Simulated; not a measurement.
## Which arrangement of a defect in 4H-SiC is lowest?

Calculated with an electronic-structure code (density functional theory, PAW, plane waves); no spin–orbit coupling unless a column names it. Supercell Si96C97, charge −2, a = 12.312 Å, b = 15.994 Å, c = 10.076 Å, α = 90.00°, β = 90.00°, γ = 90.00°, the single k point (¼, ¼, ¼) without its symmetry partners. All starts hold the same atoms, so total energies compare directly. Each was relaxed with PBEsol in a fixed cell; other functionals are single points on PBEsol atoms.

Starts (places in fractions of the cell):
- start 1: C started at a second open point at (0.500, 0.444, 0.625)
- start 2: C started in the widest void at (0.500, 0.556, 0.344)

Task: Which start is likely to end lowest, and by about how much?

Result: PBEsol: start 1, by 0.79 eV over the next; HSE06: start 1, by 0.89 eV over the next.

```tsv
start	PBEsol energy above the lowest (eV)	HSE06 energy above the lowest (eV)	moment (μB; PBEsol, HSE06)	nearest atoms at the end (Å)
start 1	0.00	0.00	0 (no spin)	C 1.47, Si 1.79, Si 1.81, Si 1.86
start 2	0.79	0.89	0 (no spin)	C 1.48, Si 1.72, Si 1.90, Si 1.93
```

The functionals agree on the lowest. By HSE06 the Boltzmann weight of the second against the lowest is about 3e-05 at 1000 K, before site counts and vibrations. In start 1, start 2 an atom moved over 1.2 Å, so the end is another structure than the start's name says. Two or more spare electrons ran without spin, so states with unpaired spins weren't tried; where they sit decides much of these differences.

Nearest atoms count from the first placed atom, else from the first vacant site. Each end is a point of small forces, not tested as a minimum, and a lower structure may exist that no start reached.

Wall time of the runs with 193 atoms in the input: PBEsol relaxation (2 runs), 24 to 43 s each; HSE06 single point (2 runs), 84 s to 2 min each. They ran on one NVIDIA GB200 or GB300 GPU, with 8 threads of Arm Neoverse V2. Launch command of the longest: `dft run in.yaml --threads 8 --pin off --max-ram 118750MiB --runs-dir r --events-out ev --progress --plain --backend cuda --devices 0,`. Each time covers all that its run computed. The hosts were shared, so the times are rough. The program was a development build.
